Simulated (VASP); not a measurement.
# KI: relaxation of the cell

KI, Fm-3m (no. 225), 2 atoms in the cell. RPBE; PAW potentials I_GW, K_sv_GW (PBE set).

What the run is for: choice of potentials; Relaxation passes: 2.

## Input

INCAR.step1:
```
ALGO     = Normal         # electronic algorithm
EDIFF    = 1E-7           # SCF threshold, eV
EDIFFG   = -0.005         # ionic threshold
EFERMI   = MIDGAP       
ENCUT    = 500            # plane-wave cutoff, eV
GGA      = RP             # functional
GGA_COMPAT= False        
IBRION   = 2              # ionic algorithm
ISIF     = 3              # what is computed and relaxed
ISMEAR   = 0              # smearing method
LASPH    = True           # aspherical terms in the spheres
LCHARG   = False          # write CHGCAR
LREAL    = False          # projectors in reciprocal space
LWAVE    = False          # write WAVECAR
NELM     = 120            # most SCF steps
NELMIN   = 4            
NSW      = 60             # ionic steps
PREC     = Accurate       # precision mode
SIGMA    = 0.03           # smearing width, eV
```

INCAR.step3, as INCAR.step1 but for:
```
- EDIFFG = -0.005
- IBRION = 2
- ISIF = 3
- NELMIN = 4
- NSW = 60
+ ISIF = 2
```

KPOINTS:
```
k-points
0
Gamma
  6 6 6
```

POSCAR.step1:
```
KI
1.0
    0.0000000000      3.5327750000      3.5327750000
    3.5327750000      0.0000000000      3.5327750000
    3.5327750000      3.5327750000      0.0000000000
I K
1 1
Direct
    0.5000000000      0.5000000000      0.5000000000
    0.0000000000      0.0000000000      0.0000000000
```

Commands (each step's output is kept before the next begins):
```
cat potpaw_PBE.64/I_GW/POTCAR potpaw_PBE.64/K_sv_GW/POTCAR > POTCAR
cp INCAR.step1 INCAR
cp POSCAR.step1 POSCAR
mpirun -np 1 vasp_std > vasp.out
cp CONTCAR POSCAR
mpirun -np 1 vasp_std > vasp.out
cp CONTCAR POSCAR
cp INCAR.step3 INCAR
mpirun -np 1 vasp_std > vasp.out
```

## Result

- Volume (A^3): 102.019
- Pressure left (GPa): 0.00
- Ionic steps: 8
- SCF steps in all: 105

Ionic steps, the passes one after another, each with its plane waves set up anew:

| Step | Energy (eV) | Volume (A^3/atom) | Pressure (GPa) | SCF steps |
|---|---|---|---|---|
| 1 | -7.65734 | 44.0908 | 1.70 | 16 |
| 2 | -7.70340 | 47.1420 | 0.77 | 10 |
| 3 | -7.71529 | 52.9305 | -0.33 | 12 |
| 4 | -7.71981 | 51.0036 | -0.04 | 12 |
| 5 | -7.71985 | 50.7928 | 0.00 | 9 |
| 6 | -7.72372 | 50.7928 | 0.04 | 15 |
| 7 | -7.72375 | 50.8788 | 0.02 | 7 |
| 8 | -7.72376 | 51.0096 | -0.00 | 9 |

The volume after each pass is 50.7928, 51.0096 A^3/atom.

VASP 6.6.1 took 104 s on 1 core (Intel Xeon Platinum 8488C (Sapphire Rapids)), a shared host.
